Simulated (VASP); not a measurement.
# From VASP inputs to the unnamed code: CsCl (strained zincblende)

INCAR

```
NSW = 0
LCHARG = .TRUE.
EDIFF = 1E-7
ISMEAR = 0
ALGO = Normal
PREC = Accurate
METAGGA = R2SCAN
LELF = .TRUE.
IBRION = -1
ISIF = 2
ENCUT = 520
NBANDS = 15
NELM = 120
LWAVE = .FALSE.
LREAL = .FALSE.
SIGMA = 0.01
LASPH = .TRUE.
```

KPOINTS

```
KPOINTS created by Atomic Simulation Environment
0
Gamma
6 6 6
0 0 0
```

KPOINTS_OPT

```
special points
7
Reciprocal
0.0000000000 0.0000000000 0.0000000000 1
-0.5000000000 -0.5000000000 0.0000000000 1
-0.3750000000 -0.3750000000 0.2500000000 1
-0.3750000000 0.0000000000 0.3750000000 1
0.0000000000 0.0000000000 0.5000000000 1
-0.5000000000 -0.2500000000 0.2500000000 1
0.2500000000 -0.2500000000 -0.5000000000 1
```

POSCAR

```
Cs Cl
 1.0000000000000000
     0.0000000000000000    3.9056403016000001    3.8665838986000001
     3.9056403016000001    0.0000000000000000    3.8665838986000001
     3.9056403016000001    3.9056403016000001    0.0000000000000000
 Cs  Cl
   1   1
Cartesian
  0.0000000000000000  0.0000000000000000  0.0000000000000000
  1.9528201508000005  1.9528201508000005  1.9332919493000005
```

VASP ran with the recommended PBE PAW datasets (16 valence electrons in the cell).

Q: Write an unnamed-code input for this cell and level of theory.

A: 

```yaml
crystal:
  lattice:
    - [0.0, 3.9056403016, 3.8665838986]
    - [3.9056403016, 0.0, 3.8665838986]
    - [3.9056403016, 3.9056403016, 0.0]
  atoms:
    - { symbol: Cs, position: [0.0, 0.0, 0.0] }
    - { symbol: Cl, position: [0.25, 0.25, 0.25] }
kpoints:
  mp_grid: { grid: [6, 6, 6] }
  band_path:
    path:
      - [0.0, 0.0, 0.0]
      - [-0.5, -0.5, 0.0]
      - [-0.375, -0.375, 0.25]
      - [-0.375, 0.0, 0.375]
      - [0.0, 0.0, 0.5]
      - [-0.5, -0.25, 0.25]
      - [0.25, -0.25, -0.5]
    npoints: 1
hamiltonian:
  xc: r2scan
scf:
  occupations: { method: fixed }
  n_extra_bands: 4
output:
  forces: true
  stress: true
  eigenvalues: true
  write_density: true
  write_potential: true
  elf: true
  volumetric_format: npy
```

Other inputs would serve too.

```tsv
	VASP	unnamed code
gap between bands v and c	4.94 eV	4.94 eV
least direct gap	5.17 eV	5.18 eV
pressure	0.0 GPa	0.0 GPa
```

Each program uses its own PAW datasets. VASP's cell holds 16 valence electrons and the unnamed code's 16. The unnamed code's stress includes a Pulay correction; VASP's doesn't.

The r2SCAN single point behind this (2 atoms in its input) took 3.1 min (wall time) on one MPI rank of Intel Xeon Platinum 8488C. Launch command: `mpirun -np 1 vasp_std`. The host was shared with other jobs.
